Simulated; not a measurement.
input.yaml

```yaml
crystal:
  lattice:
    - [-2.5621422668, 2.3670803697, 1.4158627334]
    - [2.3670803697, -2.5621422668, 1.4158627334]
    - [3.0222278782, 3.0222278782, -1.7731189551]
  atoms:
    - { symbol: Ga, position: [0.9891191819, 0.0108808181, 1.0] }
    - { symbol: Ga, position: [0.7608808181, 0.2391191819, 0.5] }
hamiltonian:
  xc: rpbe
  pseudopotentials:
    kind: paw
    paw:
      Ga: "pseudopotentials/Ga.paw"
basis:
  ecutwfc: 420
  fft_grid_basis: typed
kpoints:
  mp_grid: { grid: [22, 22, 13], shift: [0, 0, 0] }
magnetization:
  spin_polarized: false
scf:
  occupations: { method: fermi_dirac, width: 0.1 }
output:
  write_density: true
  write_potential: true
  elf: true
  volumetric_format: npy
```

Terminal output

```
Engine: dft, x86_64-unknown-linux-gnu
Pseudopotentials: kind: paw
Pseudopotential: Ga, paw, valence charge 13, recommended cutoff 420 eV (normal) 
Functional definition: RPBE
  parameter kappa = 0.804
  parameter beta = 0.06672455060314922
  exchange = rpbe_x(kappa = kappa, mu = beta*pi^2/3)
  correlation = pbe_c(beta = beta)
Crystal: 2 atoms, lattice volume = 40.480 Å³
Basis set: ecut = 420 eV, 789 PW (Γ)
Bands: 17, of which v1, the nominal top of the filled ones, is band 13 counted from 1 (12 counted from 0)
Symmetry: 4 space group operations
Space group: C2/c (ITA 15), of the structure as read, at distance tolerance 3.4e-5 Å
k-points: 1651 of 6292
Non-local potential: Ga, projectors of the file, l = 0: 2, l = 1: 2, l = 2: 3, l = 3: 1
PAW form: soft (Blöchl's): semilocal exchange-correlation on the pseudo side does not see the compensation charge
PAW frozen core: Ga, regenerated for the run's functional, and the local potential with it (the file was generated under x = pbe(κ = 0.804, μ = 0.2195149727645171), c = pbe(β = 0.06672455060314922))
PAW one-centre angular grid: Ga, 590 points (default); XC on 64 Gauss nodes
Initial density: superposition of atomic densities (neutral atoms: chi_scale 0, normalization atom), corrected by the library's trained network
Initial wavefunctions: pseudopotential atomic-orbital guess
Functional: x = rpbe, c = pbe(β = 0.06672455060314922)
SCF iter   1: F=—  HF=-7577.148038 eV  |F-HF|=—  |Δ(HF+E_count)|=         —  Δρ=3.60e-3  dr2=1.88e-3  ethr=1.77e-3  ⟨swp⟩=5.0  Hψ=122844  notcnv=0
SCF iter   2: F=—  HF=-7577.146880 eV  |F-HF|=—  |Δ(HF+E_count)|=   1.16e-3  Δρ=1.26e-3  dr2=4.89e-4  ethr=7.25e-6  ⟨swp⟩=2.0  Hψ=60422  notcnv=0
SCF iter   3: F=—  HF=-7577.146847 eV  |F-HF|=—  |Δ(HF+E_count)|=   3.22e-5  Δρ=9.27e-4  dr2=2.30e-4  ethr=1.88e-6  ⟨swp⟩=2.0  Hψ=46455  notcnv=0
SCF iter   4: F=—  HF=-7577.146860 eV  |F-HF|=—  |Δ(HF+E_count)|=   1.26e-5  Δρ=1.50e-4  dr2=1.19e-5  ethr=8.84e-7  ⟨swp⟩=1.0  Hψ=28046  notcnv=0
SCF iter   5: F=—  HF=-7577.146860 eV  |F-HF|=—  |Δ(HF+E_count)|=   5.32e-7  Δρ=3.26e-5  dr2=3.67e-7  ethr=4.59e-8  ⟨swp⟩=3.0  Hψ=50038  notcnv=0
SCF iter   6: F=-7577.146860 eV  HF=-7577.146860 eV  |F-HF|=9.89e-9  |Δ(HF+E_count)|=   2.48e-7  Δρ=1.19e-5  dr2=4.50e-8  ethr=3.85e-10  ⟨swp⟩=4.0  Hψ=100970  notcnv=0
SCF 1 converged in 6 iterations: F = -7577.146860 eV  dr2 = 4.50e-8
SCF converged after 6 iterations
Free energy (F): -7577.146860 eV
Harris-Foulkes:  -7577.146860 eV  (|F-HF|=9.89e-9)
Internal energy: -7577.119120 eV  (E = F + TS)
E sigma→0 (E₀):  -7577.132990 eV
Entropy (-TS):   -0.027740 eV (-13.870 meV/atom)
Fermi energy:    8.856977 eV
--- Per-component energies (eV) ---
  E_band       = -91.358115
  E_kinetic    = 227.984501
  E_local      = -3707.552857  (includes V_loc(G=0)·N_el)
  E_nonlocal   = 844.107415
  E_hartree    = 1734.307283
  E_xc         = -138.135471
  E_vxc        = -114.916486  (∫ρ·V_xc dr)
  E_paw        = -3982.357806  (= ΣΔE_a)
  E_vpaw       = -809.585619  (= ΣTr[D̂ρ^β])
  E_aug_tail   = -0.000224  (compensation charges beyond the density's cutoff)
  E_ewald      = -2555.223822
  E_core_change = -0.248139  (= ΣΔE_core)
  E_smearing   = -0.027740  (= −TS)
  E_closure    = 0.000000  (closes the sum)
  Σ components = -7577.146860   (vs F -7577.146860, Δ=0.00e0)
--- Band table (eV; the first three rows and the last of 1651) ---
  k-point 0: bands = ["-6.1589", "-6.1102", "-6.0998", "-6.0949", "-5.8813", "-5.8729", "-5.8699", "-5.8264", "-5.8145", "-5.7178", "-1.6843", "7.2282", "7.2749", "10.1098", "13.7617", "18.2698", "18.9342"]
  k-point 1: bands = ["-6.1583", "-6.1042", "-6.1008", "-6.0920", "-5.8859", "-5.8848", "-5.8583", "-5.8220", "-5.8176", "-5.7219", "-1.6308", "5.9944", "8.5481", "10.1707", "13.8676", "17.7760", "18.5982"]
  k-point 2: bands = ["-6.1559", "-6.1035", "-6.0900", "-6.0808", "-5.9013", "-5.8921", "-5.8483", "-5.8265", "-5.8120", "-5.7332", "-1.4698", "4.8052", "9.8316", "10.3526", "14.2047", "16.8453", "17.8408"]
  k-point 1650: bands = ["-6.1198", "-6.1071", "-6.0278", "-6.0239", "-5.8816", "-5.8777", "-5.8739", "-5.8726", "-5.8319", "-5.8294", "2.7975", "3.0389", "4.8823", "5.1284", "17.5319", "17.9241", "19.9786"]
```

Run time: the run behind this (2 atoms in its input) took 25 s of wall time on 2 threads of Intel Xeon Platinum 8375C (Ice Lake). The host was shared, and the program was a development build.
